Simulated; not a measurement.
The calculation used DFT PBE, scalar-relativistic, plane waves, PAW. Cutoff 420 eV, Γ-centred meshes of about 0.25 Å⁻¹ or finer for metals and 0.3 Å⁻¹ for insulators (2π included), Gaussian smearing. No spin polarisation.

This relaxed W2C3 cell comes from a structure search over trial cells.

```cif
data_structure
_symmetry_space_group_name_H-M 'Cmcm'
_symmetry_Int_Tables_number 63
_cell_length_a 2.9615
_cell_length_b 5.2295
_cell_length_c 12.8986
_cell_angle_alpha 90.000
_cell_angle_beta 90.000
_cell_angle_gamma 90.000
_cell_volume 199.76
loop_
_atom_site_label
_atom_site_type_symbol
_atom_site_symmetry_multiplicity
_atom_site_Wyckoff_symbol
_atom_site_fract_x
_atom_site_fract_y
_atom_site_fract_z
_atom_site_occupancy
W1 W 8 f 0.50000 0.24974 0.64053 1
C1 C 8 f 0.50000 0.41323 0.45843 1
C2 C 4 c 0.00000 0.09161 0.75000 1
```

Q: Does it survive phonon and random-displacement tests?

A: As far as tested, yes. The phonons at Γ show no imaginary mode. (Phonon run: 12×12×4 k mesh, Gaussian smearing of 0.10 eV.) After random moves of the atoms it relaxes back. Other q points weren't tested. The optical modes at Γ run from 79 to 1261 cm⁻¹. W has 6 C at 2.13–2.28 Å, 1 C at 2.50 Å and 7 W at 2.82–3.00 Å; C on a site of symmetry m is surrounded by 1 C at 1.40 Å, 3 W at 2.13–2.18 Å, 1 W at 2.50 Å and 2 C at 2.50 Å; around C on a site of symmetry m2m lie 6 W at 2.21–2.28 Å.

These runs have no spin–orbit coupling, which can matter for W. Phonons of metals hang on the k mesh and the smearing.

Wall times, where recorded: PBE cell relaxation (10 atoms), 95 s on 4 threads; PBE phonon run, 8 min on 3 threads. They ran on Intel Xeon Platinum 8259CL (Skylake/Cascade Lake). Launch command of the longer: `dft run input.yaml --threads 3 --pin off --max-ram 7680MiB --backend cpu --events-out ev --progress --plain --runs-dir out`. The times give a sense of scale, and aren't a controlled comparison. The hosts were shared, so the times are rough. The program was a development build.
